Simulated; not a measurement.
**Stability checks on a candidate for BeH2**

The cell was found from a structure generator's guess, not taken from experiment.

All numbers below come from DFT PBE, scalar-relativistic, plane waves, PAW. Cutoff 420 eV, Γ-centred 6×6×6 mesh (12-atom cell), Gaussian smearing of 0.02 eV, no spin polarisation.

```cif
data_structure
_symmetry_space_group_name_H-M 'P4_1'
_symmetry_Int_Tables_number 76
_cell_length_a 5.1716
_cell_length_b 5.1716
_cell_length_c 4.0539
_cell_angle_alpha 90.000
_cell_angle_beta 90.000
_cell_angle_gamma 90.000
_cell_volume 108.42
loop_
_atom_site_label
_atom_site_type_symbol
_atom_site_symmetry_multiplicity
_atom_site_Wyckoff_symbol
_atom_site_fract_x
_atom_site_fract_y
_atom_site_fract_z
_atom_site_occupancy
Be1 Be 4 a 0.35568 0.00195 0.78899 1
H1 H 4 a 0.51710 0.12808 0.55319 1
H2 H 4 a 0.20394 0.21497 0.89398 1
```

Energies over the elements count from the elements' standard structures at the same level (H₂ as a molecule), with no fitted energy shifts.

Q: These tests were run: energy against the elements; phonons on a 1×1×2 q mesh. What do they show?

A:

```csv
test,result
energy against the elements,−0.026 eV/atom
phonons on a 1×1×2 q mesh,imaginary modes down to 190i cm⁻¹
```

It fails one test: phonons on a 1×1×2 q mesh. So it isn't even a local minimum. Undecided within the accuracy: energy against the elements.

With hydrogen, zero-point motion can shift formation energies by some tens of meV/atom. The run for the phonons used a 6×6×6 k mesh.

Wall times, where recorded: PBE single point (12 atoms), 2.3 s; PBE cell relaxation (2 runs, 12 atoms), 12 to 26 s each; PBE phonon run, 3.1 min. They ran on one thread of Intel Xeon Platinum 8488C (Sapphire Rapids). Launch command: `dft run input.yaml --threads 1 --pin off --max-ram 2560MiB --backend cpu --events-out ev --progress --plain --runs-dir out`. The times give a sense of scale, and aren't a controlled comparison. The hosts were shared, and the program was a development build.
